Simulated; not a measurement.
An ordered 8-atom cell of AlGa3N4 on the zincblende lattice (I-42m): a relaxation of cell and atoms (r2SCAN). The starting cell comes from a relaxation with PBE.

```yaml
crystal:
  lattice:
    - [-2.255914608, 2.255914608, 4.5100138695]
    - [2.255914608, -2.255914608, 4.5100138695]
    - [2.255914608, 2.255914608, -4.5100138695]
  atoms:
    - { symbol: Al, position: [0.0, 0.0, 0.0] }
    - { symbol: "N", position: [0.3655351693, 0.3655351693, 0.4867887447] }
    - { symbol: Ga, position: [0.75, 0.25, 0.5] }
    - { symbol: "N", position: [0.1212535753, 0.6344648307, 0.0] }
    - { symbol: Ga, position: [0.5, 0.5, 0.0] }
    - { symbol: "N", position: [0.8787464247, 0.8787464247, 0.5132112553] }
    - { symbol: Ga, position: [0.25, 0.75, 0.5] }
    - { symbol: "N", position: [0.6344648307, 0.1212535753, 0.0] }
kpoints:
  mp_grid: { grid: [8, 8, 8] }
hamiltonian:
  xc: r2scan
scf:
  occupations: { method: fermi_dirac, width: 0.02 }
relax:
  f_tol: 0.005
  cell: {}
```

The trajectory has 5 recorded frames, each with fractional positions and then forces in eV/Å along x, y and z. Some frames, the last among them, repeat a geometry solved again on a basis re-selected at its cell; pressure is positive in compression.

Step 1: energy 0.0 meV/atom from step 1, largest force component 0.047 eV/Å, pressure -5.77 GPa; a = 5.524 Å, b = 5.524 Å, c = 5.524 Å, α = 131.80°, β = 131.80°, γ = 70.55°
```
Al 0.0000 0.0000 0.0000     0.000   0.000   0.000
N  0.3655 0.3655 0.4868     0.044   0.044   0.047
Ga 0.7500 0.2500 0.5000     0.000   0.000   0.000
N  0.1213 0.6345 0.0000    -0.044   0.044  -0.047
Ga 0.5000 0.5000 0.0000     0.000   0.000   0.000
N  0.8787 0.8787 0.5132    -0.044  -0.044   0.047
Ga 0.2500 0.7500 0.5000     0.000   0.000   0.000
N  0.6345 0.1213 0.0000     0.044  -0.044  -0.047
```

Task: Estimate where the relaxation ends.

Result:
Step 2: energy -5.7 meV/atom from step 1, largest force component 0.008 eV/Å, pressure -2.29 GPa; a = 5.489 Å, b = 5.489 Å, c = 5.489 Å, α = 131.80°, β = 131.80°, γ = 70.55°
```
Al 0.0000 0.0000 0.0000     0.000   0.000   0.000
N  0.3661 0.3661 0.4876     0.008   0.008   0.005
Ga 0.7500 0.2500 0.5000     0.000   0.000   0.000
N  0.1215 0.6339 0.0000    -0.008   0.008  -0.005
Ga 0.5000 0.5000 0.0000     0.000   0.000   0.000
N  0.8785 0.8785 0.5124    -0.008  -0.008   0.005
Ga 0.2500 0.7500 0.5000     0.000   0.000   0.000
N  0.6339 0.1215 0.0000     0.008  -0.008  -0.005
```

Step 3: energy -6.7 meV/atom from step 1, largest force component 0.006 eV/Å, pressure +0.11 GPa; a = 5.467 Å, b = 5.467 Å, c = 5.467 Å, α = 131.80°, β = 131.80°, γ = 70.55°
```
Al 0.0000 0.0000 0.0000     0.000   0.000   0.000
N  0.3663 0.3663 0.4878    -0.006  -0.006  -0.005
Ga 0.7500 0.2500 0.5000     0.000   0.000   0.000
N  0.1215 0.6337 0.0000     0.006  -0.006   0.005
Ga 0.5000 0.5000 0.0000     0.000   0.000   0.000
N  0.8785 0.8785 0.5122     0.006   0.006  -0.005
Ga 0.2500 0.7500 0.5000     0.000   0.000   0.000
N  0.6337 0.1215 0.0000    -0.006   0.006   0.005
```

Step 4: energy -6.7 meV/atom from step 1, largest force component 0.001 eV/Å, pressure 0.00 GPa; a = 5.468 Å, b = 5.468 Å, c = 5.468 Å, α = 131.80°, β = 131.80°, γ = 70.55°
```
Al 0.0000 0.0000 0.0000     0.000   0.000   0.000
N  0.3662 0.3662 0.4877    -0.001  -0.001  -0.001
Ga 0.7500 0.2500 0.5000     0.000   0.000   0.000
N  0.1215 0.6338 0.0000     0.001  -0.001   0.001
Ga 0.5000 0.5000 0.0000     0.000   0.000   0.000
N  0.8785 0.8785 0.5123     0.001   0.001  -0.001
Ga 0.2500 0.7500 0.5000     0.000   0.000   0.000
N  0.6338 0.1215 0.0000    -0.001   0.001   0.001
```

Step 5: energy -6.5 meV/atom from step 1, largest force component 0.001 eV/Å, pressure -0.01 GPa; a = 5.468 Å, b = 5.468 Å, c = 5.468 Å, α = 131.80°, β = 131.80°, γ = 70.55°
```
Al 0.0000 0.0000 0.0000     0.000   0.000   0.000
N  0.3662 0.3662 0.4877    -0.001  -0.001  -0.001
Ga 0.7500 0.2500 0.5000     0.000   0.000   0.000
N  0.1215 0.6338 0.0000     0.001  -0.001   0.001
Ga 0.5000 0.5000 0.0000     0.000   0.000   0.000
N  0.8785 0.8785 0.5123     0.001   0.001  -0.001
Ga 0.2500 0.7500 0.5000     0.000   0.000   0.000
N  0.6338 0.1215 0.0000    -0.001   0.001   0.001
```

In 4 steps the volume changed by -3.0 %; between the first SCF and the last, each on a basis chosen for its cell, the energy fell by 6.5 meV an atom. Final cell: it is tetragonal, I-42m (No. 121); a = 4.466 Å, c = 8.928 Å in the conventional setting, 11.13 Å³ an atom. Around Al lie 4 N at 1.89 Å; around N lie 1 Al at 1.89 Å and 3 Ga at 1.95 Å; around Ga lie 4 N at 1.95 Å.

Command: `dft run input.yaml --threads 4 --pin off --max-ram 6451MiB --backend cpu --events-out ev --progress --plain --runs-dir out`.

Task: It took 15 s on 4 threads of AMD EPYC 9R45 96-Core Processor (Zen 5), with other jobs on the host, load about 0.5 per core. What peak of host memory did it reach?

Result: About 0.92 GiB.

(Calculated; spin-unpolarised; the phase may be known or hypothetical.)
